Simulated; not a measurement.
The calculation used an electronic-structure code, DFT PBE, scalar-relativistic, plane waves, PAW. All cells share a 420 eV cutoff and Γ-centred k meshes spaced at most about 0.3 Å⁻¹ (2π included). No spin polarisation.

All energies are static (0 K, no zero-point motion).

Two relaxed structures of Zn₅Se₃S₂:

A.

Space group I-4m2 (No. 119). a = 3.971 Å, b = 3.971 Å, c = 28.074 Å, α = 90.00°, β = 90.00°, γ = 90.00°
```tsv
atom	site	symmetry	x	y	z
Zn	2d	-4m2	0.5000	0.0000	0.2500
Zn	4f	2mm.	0.0000	0.5000	0.3542
Zn	4f	2mm.	0.5000	0.0000	0.4480
Se	4e	2mm.	0.0000	0.0000	0.1979
Se	2a	-4m2	0.0000	0.0000	0.0000
S	4e	2mm.	0.5000	0.5000	0.0989
```

B.

Space group I-4m2 (No. 119). a = 3.973 Å, b = 3.973 Å, c = 28.064 Å, α = 90.00°, β = 90.00°, γ = 90.00°
```tsv
atom	site	symmetry	x	y	z
Zn	4e	2mm.	0.5000	0.5000	0.0935
Zn	4e	2mm.	0.0000	0.0000	0.1978
Zn	2a	-4m2	0.0000	0.0000	0.0000
Se	4f	2mm.	0.5000	0.0000	0.1457
Se	2c	-4m2	0.0000	0.5000	0.2500
S	4f	2mm.	0.0000	0.5000	0.4533
```

Question: Which placement of the atoms is lower in energy, and by how much?

Answer: They are level within the accuracy (1 meV/atom apart, with B the lower in these runs). The two share one framework of sites and differ in which element sits where. A has Se and S ordered on zinc blende sites, space group I-4m2 (No. 119), 22.1 Å³/atom and a gap of 1.41 eV on its mesh; B has Se and S ordered on zinc blende sites, space group I-4m2 (No. 119), 22.1 Å³/atom and a gap of 1.39 eV. Counting S or Se atoms around Zn (for each partner element, those within 1.25 times its shortest distance or 1.15 times the sum of covalent radii, where it is the nearest in units of that sum or under 1.3), A and B both have Zn 4. Both come from invented guesses. Shaken at random and relaxed again, A came back. Shaken at random and relaxed again, B came back.

Kohn–Sham gaps at this level usually fall short of measured ones.
